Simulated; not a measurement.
input.yaml

```yaml
crystal:
  lattice:
    - [2.718682558, 0.0, 0.0]
    - [-1.359341279, 2.3544481601, 0.0]
    - [0.0, 0.0, 4.2839616309]
  atoms:
    - { symbol: Os, position: [0.3333333333, 0.6666666667, 0.25] }
    - { symbol: Os, position: [0.6666666667, 0.3333333333, 0.75] }
hamiltonian:
  xc: pbe
  pseudopotentials:
    kind: paw
    paw:
      Os: "pseudopotentials/Os.paw"
basis:
  ecutwfc: 420
  fft_grid_basis: typed
kpoints:
  mp_grid: { grid: [21, 21, 12], shift: [0, 0, 0] }
magnetization:
  spin_polarized: false
scf:
  occupations: { method: fermi_dirac, width: 0.1 }
output:
  stress: true
```

Output

```
Engine: dft, x86_64-unknown-linux-gnu
Pseudopotentials: kind: paw
Pseudopotential: Os, paw, valence charge 16, recommended cutoff 420 eV (normal) 
Functional definition: PBE
  parameter kappa = 0.804
  parameter beta = 0.06672455060314922
  exchange = pbe_x(kappa = kappa, mu = beta*pi^2/3)
  correlation = pbe_c(beta = beta)
Crystal: 2 atoms, lattice volume = 27.422 Å³
Basis set: ecut = 420 eV, 537 PW (Γ)
Bands: 20, of which v1, the nominal top of the filled ones, is band 16 counted from 1 (15 counted from 0)
Symmetry: 24 space group operations
Space group: P63/mmc (ITA 194), of the structure as read, at distance tolerance 3.0e-5 Å
k-points: 336 of 5292
Non-local potential: Os, projectors of the file, l = 0: 3, l = 1: 2, l = 2: 2, l = 3: 1
PAW form: soft (Blöchl's): semilocal exchange-correlation on the pseudo side does not see the compensation charge
PAW one-centre angular grid: Os, 590 points (default); XC on 64 Gauss nodes
Initial density: superposition of atomic densities (neutral atoms: chi_scale 0, normalization atom), corrected by the library's trained network
Initial wavefunctions: pseudopotential atomic-orbital guess
Functional: x = pbe(κ = 0.804, μ = 0.2195149727645171), c = pbe(β = 0.06672455060314922)
SCF iter   1: F=—  HF=-22769.049329 eV  |F-HF|=—  |Δ(HF+E_count)|=         —  Δρ=9.44e-3  dr2=8.45e-3  ethr=1.77e-3  ⟨swp⟩=4.7  Hψ=26256  notcnv=0
SCF iter   2: F=—  HF=-22769.052330 eV  |F-HF|=—  |Δ(HF+E_count)|=   3.00e-3  Δρ=5.52e-3  dr2=2.85e-3  ethr=2.64e-5  ⟨swp⟩=1.9  Hψ=11382  notcnv=0
SCF iter   3: F=—  HF=-22769.053757 eV  |F-HF|=—  |Δ(HF+E_count)|=   1.43e-3  Δρ=2.52e-4  dr2=9.94e-6  ethr=8.92e-6  ⟨swp⟩=2.0  Hψ=9424  notcnv=0
SCF iter   4: F=—  HF=-22769.053760 eV  |F-HF|=—  |Δ(HF+E_count)|=   3.76e-6  Δρ=5.33e-5  dr2=3.83e-7  ethr=3.11e-8  ⟨swp⟩=2.1  Hψ=9853  notcnv=0
iter 5 did not close the SCF: its close was put off for the readings that it lacked (scf_convergence_deferred on its scf_iter line)
SCF iter   5: F=-22769.053760 eV  HF=-22769.053760 eV  |F-HF|=1.34e-9  |Δ(HF+E_count)|=   1.38e-8  Δρ=5.88e-6  dr2=5.03e-9  ethr=1.20e-9  ⟨swp⟩=2.1  Hψ=9749  notcnv=0
SCF iter   6: F=-22769.053760 eV  HF=-22769.053760 eV  |F-HF|=1.24e-10  |Δ(HF+E_count)|=  3.93e-10  Δρ=1.25e-6  dr2=2.26e-10  ethr=1.57e-11  ⟨swp⟩=1.8  Hψ=20464  notcnv=0
SCF 1 converged in 6 iterations: F = -22769.053760 eV  dr2 = 2.26e-10
SCF converged after 6 iterations
Free energy (F): -22769.053760 eV
Harris-Foulkes:  -22769.053760 eV  (|F-HF|=1.24e-10)
Internal energy: -22769.013707 eV  (E = F + TS)
E sigma→0 (E₀):  -22769.033734 eV
Entropy (-TS):   -0.040053 eV (-20.027 meV/atom)
Fermi energy:    26.671548 eV
--- Per-component energies (eV) ---
  E_band       = -111.621805
  E_kinetic    = 1126.905621
  E_local      = -1526.959311  (includes V_loc(G=0)·N_el)
  E_nonlocal   = -3.308929
  E_hartree    = 640.614263
  E_xc         = -534.812797
  E_vxc        = -570.020486  (∫ρ·V_xc dr)
  E_paw        = -18023.995721  (= ΣΔE_a)
  E_vpaw       = -419.467173  (= ΣTr[D̂ρ^β])
  E_aug_tail   = -0.000153  (compensation charges beyond the density's cutoff)
  E_ewald      = -4447.456679
  E_smearing   = -0.040053  (= −TS)
  E_closure    = -0.000000  (closes the sum)
  Σ components = -22769.053760   (vs F -22769.053760, Δ=0.00e0)
--- Stress (GPa, compression-positive) ---
       17.145638       0.000000       0.000000
        0.000000      17.145638      -0.000000
        0.000000      -0.000000      19.436350
  P = ⅓ Tr σ = 17.9092 GPa (179.092 kbar)
```

Timing: the PBE equation of state behind this (2 atoms in its input) took 9.2 s on one thread (processor not recorded). The program was a development build.
